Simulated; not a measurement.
**Relaxing an invented SiO3 structure**

The calculation used DFT PBE, scalar-relativistic, plane waves, PAW. Cutoff 420 eV, Gaussian smearing, Γ-centred meshes. Cell and atoms relax first on a coarse mesh, the cell is then made exact in the group found at 0.06 to 0.08 Å, and last on a converged mesh; the steps can't lower the symmetry of their start. A test start found moments, so the last steps have collinear spin.

The guess for SiO3 was proposed by analogy with related compounds (I-4, No. 82). Its size is a guess.

```yaml
crystal:
  lattice:
    - [-2.50000, 2.50000, 3.50000]
    - [2.50000, -2.50000, 3.50000]
    - [2.50000, 2.50000, -3.50000]
  atoms:
    - { symbol: Si, position: [0.25000, 0.75000, 0.50000] }
    - { symbol: Si, position: [0.00000, 0.00000, 0.00000] }
    - { symbol: O, position: [0.41300, 0.41300, 0.00000] }
    - { symbol: O, position: [0.58700, 0.58700, 0.00000] }
    - { symbol: O, position: [0.21500, 0.87500, 0.84000] }
    - { symbol: O, position: [0.03500, 0.37500, 0.16000] }
    - { symbol: O, position: [0.12500, 0.96500, 0.34000] }
    - { symbol: O, position: [0.62500, 0.78500, 0.66000] }
```

Energies over the elements count from the elements' standard structures at the same level (O₂ as a molecule), with no fitted energy shifts.

Q: Where does the relaxation end?

A: The symmetry goes from I-4 (No. 82) to I-4m2 (No. 119). The volume per atom grows by 21.6 %, from 10.9 to 13.3 Å³. The shortest distance goes from 1.22 Å (O–O) to 1.21 Å (O–O). Conventional cell: a = 5.244 Å, c = 7.736 Å. Si on its first site is surrounded by 4 O at 1.63 Å; around Si on its second site lie 4 O at 1.63 Å; O on a site of symmetry 2mm is surrounded by 1 O at 1.21 Å; O on a site of symmetry m has 2 Si at 1.63 Å.

```xyz
8
Lattice="-2.6220 2.6220 3.8679 2.6220 -2.6220 3.8679 2.6220 2.6220 -3.8679" Properties=species:S:1:pos:R:3 pbc="T T T"
Si    2.6220    0.0000    1.9339
Si    0.0000    0.0000    0.0000
O     0.0000    0.0000    3.2614
O     0.0000    0.0000    4.4744
O     3.9186    0.0000    0.9436
O     1.3253    0.0000    0.9436
O     2.6220   -1.2966    2.9243
O     2.6220    1.2966    2.9243
```

Q: Give its energy and gap.

A:

| Item | Value |
| --- | --- |
| Energy over the elements | −2.001 eV/atom |
| Gap on the 8×8×8 mesh of the 8-atom cell | 1.93 eV |
| Net moment per atom | 0.25 μB |
| Moment by site | O 0.5 (×2) μB |

Whether it is stable depends on the other phases of the system, which aren't compared here.

The last run used collinear spin and Gaussian smearing of 0.02 eV. Kohn–Sham gaps at this level usually fall short of measured ones. The magnetic state reached may not be the lowest. A later test with randomly moved atoms came back to the same energy, though modes that don't fit the test's cell weren't probed. Site moments count only spheres around the atoms; the net moment includes the space between them.

Wall times with 8 atoms in the input, where recorded: PBE single point, 15 s; PBE cell relaxation (2 runs), 32 to 74 s each. They ran on one thread of AMD EPYC 9R45 (Zen 5). Launch command: `dft run input.yaml --threads 1 --pin off --max-ram 2560MiB --backend cpu --events-out ev --progress --plain --runs-dir out`. The times give a sense of scale, and aren't a controlled comparison. The hosts were shared, so the times are rough. The program was a development build.
